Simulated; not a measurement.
# CsCl: a single-point run

The task is a single-point run on CsCl. The structure is shown as the input types it.

Method: density functional or hybrid calculation with the settings of its input, plane waves (as first typed).

### 1 The starting structure

Symmetry: Pm-3m, No. 221, cubic system. The conventional cell has a = 4.141 Å, b = 4.141 Å, c = 4.141 Å, α = 90.00°, β = 90.00°, γ = 90.00°. Around Cs (site symmetry m-3m) lie 8 Cl at 3.59 Å. Around Cl (site symmetry m-3m) lie 8 Cs at 3.59 Å.

The cell carries a charge of +2 e.

As a file:

```xyz
2
Lattice="4.1407 0.0000 0.0000 0.0000 4.1407 0.0000 0.0000 0.0000 4.1407" Properties=species:S:1:pos:R:3 pbc="T T T"
Cs    0.0000    0.0000    0.0000
Cl    2.0703    2.0703    2.0703
```

### 2 The run

File input.yaml:

```yaml
crystal:
  lattice:
    - [4.1406758806, 0.0, 0.0]
    - [0.0, 4.1406758806, 0.0]
    - [0.0, 0.0, 4.1406758806]
  atoms:
    - { symbol: Cs, position: [0.0, 0.0, 0.0] }
    - { symbol: Cl, position: [0.5, 0.5, 0.5] }
kpoints:
  mp_grid: { grid: [4, 4, 4] }
hamiltonian:
  xc: pbe
scf:
  occupations: { method: fixed }
  n_extra_bands: 4
  max_iter: 68
output:
  forces: true
  stress: true
  eigenvalues: true
total_charge: 2
```

Launch:

```bash
$ dft run input.yaml --threads 4 --pin off --max-ram 3686MiB --backend cpu --events-out ev --progress --plain --runs-dir out
```

Q: Will this input give a usable result? If not, why, and what should change?

The program finished normally, with warnings (band overlap at count, metallic iterate, unresolved pair at count). Its log warns: «a fill by count may have filled part of one level: at k-index 2 the highest filled band, -0.322969 eV, and the lowest empty band, -0.322969 eV, stand 6.106e-16 eV apart ...»

Look at the input: total_charge is 2. The net charge is not the one intended, so the run treats another number of electrons.

The test: delete total_charge (the default then holds).

Run time: the run behind this (2 atoms in its input) took 4.1 s of wall time on 4 threads (processor not recorded). The program was a development build.
